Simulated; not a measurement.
MgCdSe2 as one 4-atom ordering (P3m1) on the wurtzite lattice, relaxed with r2SCAN, was run in a plane-wave code under altered settings. All numbers are computed, without spin polarisation but where a row says otherwise.

```
CELL_PARAMETERS angstrom
4.28176 0.00000 0.00000
-2.14088 3.70812 0.00000
0.00000 0.00000 6.94939
ATOMIC_POSITIONS crystal
Mg 0.33333 0.66667 0.99577
Cd 0.66667 0.33333 0.50229
Se 0.33333 0.66667 0.36734
Se 0.66667 0.33333 0.88460
```

The base run's other keys:
```yaml
kpoints:
  mp_grid: { grid: [6, 6, 2] }
hamiltonian:
  xc: hse06
scf:
  occupations: { method: fixed }
  n_extra_bands: 5
```

It takes 15 iterations with 2165 plane waves at 420 eV and 14 k points, and leaves a mean stress of +0.17 GPa. The gap over this mesh is 2.323 eV. It ran on 4 threads of Arm Neoverse N1, on a shared host.

Outcomes, with energy and stress as changes against the base:
```csv
setting,outcome,ΔF (meV/atom),Δ mean stress (GPa),gap on the mesh (eV),iterations,wall time
"PBE hybrid, exx coeff 0.1, omega 0.3 1/Å",converged,–,+0.7,1.675,14,50 s
hamiltonian.xc: cam_b3lyp,converged,–,0.0,4.812,19,75 s
"kpoints.mp_grid.shift: [0, 0, 0.5]",converged,-1.3,0.0,3.176,14,51 s
```
A dash marks a value that wasn't obtained or can't be compared. Stress is positive in compression. The base took 54 s. The base's mesh is coarse for a hybrid, so its own values aren't converged.

- PBE hybrid, exx coeff 0.1, omega 0.3 1/Å. That is 10 % exact exchange, screened with ω = 0.3 1/Å, against HSE06's 25 % screened at 0.208 1/Å. The mean stress moves by +0.7 GPa and the gap on the mesh by -0.648 eV (to 1.675). Totals of different functionals aren't comparable.
- hamiltonian.xc: cam_b3lyp. The mean stress moves by 0.0 GPa and the gap on the mesh by +2.489 eV (to 4.812). It's another functional on the same cell, so totals aren't comparable.
- kpoints.mp_grid.shift: [0, 0, 0.5]. The free energy moves by -1.3 meV an atom, the mean stress by 0.0 GPa and the gap on the mesh by +0.853 eV (to 3.176). The gap changes mostly because other points are sampled; a mesh that misses a band edge overestimates it.

Spin-orbit coupling is left out.

The program warns that its thresholds are loose for a hybrid's stress.

The meshes of the hybrids are coarse, so their gaps aren't converged to the digits shown.
